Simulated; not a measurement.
SrCd3 on several prototypes, a ranking of structure types by relaxed energy

Run with the program's Python interface.

`prototypes.py`
```python
'''Structural preference of SrCd3 among simple prototypes.'''

import warnings

import dft
import numpy as np
from tabulate import tabulate

FUNCTIONAL = 'PBEsol'
SCF_TOL = 1e-08
CUTOFF_EV = 520
KSPACING = 0.26
FILLING = 'cold'
WIDTH_EV = 0.1


def fe3al(a_site, b_site, a):
    return (
        dft.Lattice.fcc(a)
        .space_group(225)
        .atom(a_site, [0, 0, 0])
        .atom(b_site, [0.5, 0.5, 0.5])
        .atom(b_site, [0.25, 0.25, 0.25])
        .primitive()
    )


def cu3au(A, B, a):
    return (
        dft.Lattice.cubic(a)
        .space_group(221)
        .atom(A, [0, 0, 0])
        .atom(B, [0, 0.5, 0.5])
    )


def reo3(A, B, a):
    return (
        dft.Lattice.cubic(a)
        .space_group(221)
        .atom(A, [0, 0, 0])
        .atom(B, [0.5, 0, 0])
    )


def solve(name, crystal):
    calc = (
        crystal.calculation()
        .functional(FUNCTIONAL)
        .accuracy('medium')
        .eigensolver('auto', full_accuracy=True)
        .scf(tolerance=SCF_TOL, self_checks='high')
        .basis(CUTOFF_EV)
        .kpoints(spacing=KSPACING)
        .occupations(FILLING, width=WIDTH_EV)
        .stress()
        .band_table()
    )
    calc = calc.relax(force_tolerance=0.03, max_steps=40, cell=True)
    return calc.run(threads=1)


def pressure_gpa(outcome):
    return float(np.trace(outcome.report['stress_gpa']) / 3)


def volume_per_atom(outcome):
    return abs(np.linalg.det(outcome.lattice.cell_ang)) / len(outcome.lattice.sites)

# starting lattice constants are rough guesses; the relaxation finds the rest
warnings.simplefilter('ignore', dft.DeckWarning)

phases = {}
phases['Fe3Al'] = fe3al('Sr', 'Cd', 7.44)
phases['Cu3Au'] = cu3au('Sr', 'Cd', 4.69)
phases['ReO3'] = reo3('Sr', 'Cd', 5.11)

done = {}
for name, crystal in phases.items():
    try:
        done[name] = solve(name, crystal)
    except dft.NonConvergedError as error:
        print(name, 'did not converge:', str(error)[:120])

energy = {name: o.report['energy_sigma0_ev'] / len(o.lattice.sites) for name, o in done.items()}
lowest = min(energy.values())
rows = [(name, len(o.lattice.sites), 1000 * (energy[name] - lowest), pressure_gpa(o), volume_per_atom(o)) for name, o in done.items()]
rows.sort(key=lambda row: row[2])
print(tabulate(rows, headers=['phase', 'atoms', 'dE (meV/atom)', 'P (GPa)', 'V (A^3/atom)'], floatfmt='.4f', tablefmt='psql'))
```

Running `python prototypes.py` prints:
```text
+---------+---------+-----------------+-----------+----------------+
| phase   |   atoms |   dE (meV/atom) |   P (GPa) |   V (A^3/atom) |
|---------+---------+-----------------+-----------+----------------|
| Fe3Al   |       4 |          0.0000 |    0.0253 |        24.4338 |
| Cu3Au   |       4 |         58.9320 |    0.0476 |        26.4351 |
| ReO3    |       4 |       1027.2764 |    0.0065 |        76.8959 |
+---------+---------+-----------------+-----------+----------------+
```

Caveats:
- The settings weren't tested for convergence.
- For the metals among these phases the mesh is modest: differences between phases can be off by up to 40 meV an atom.
- The program warned that this SCF threshold is loose for forces or stresses.
- Pressure is positive in compression.
- The cells are built on prototypes, so most aren't the phase found in nature. Rows bear the name of their start, and a relaxation keeps or raises the symmetry. Differences under about 40 meV an atom lie within the error of mesh and functional.
- The script silences the warnings on its input, which a real study should read.
- Run time: 3.3 min on 1 thread of Arm Neoverse V1, on a shared host, peak memory 0.67 GiB.
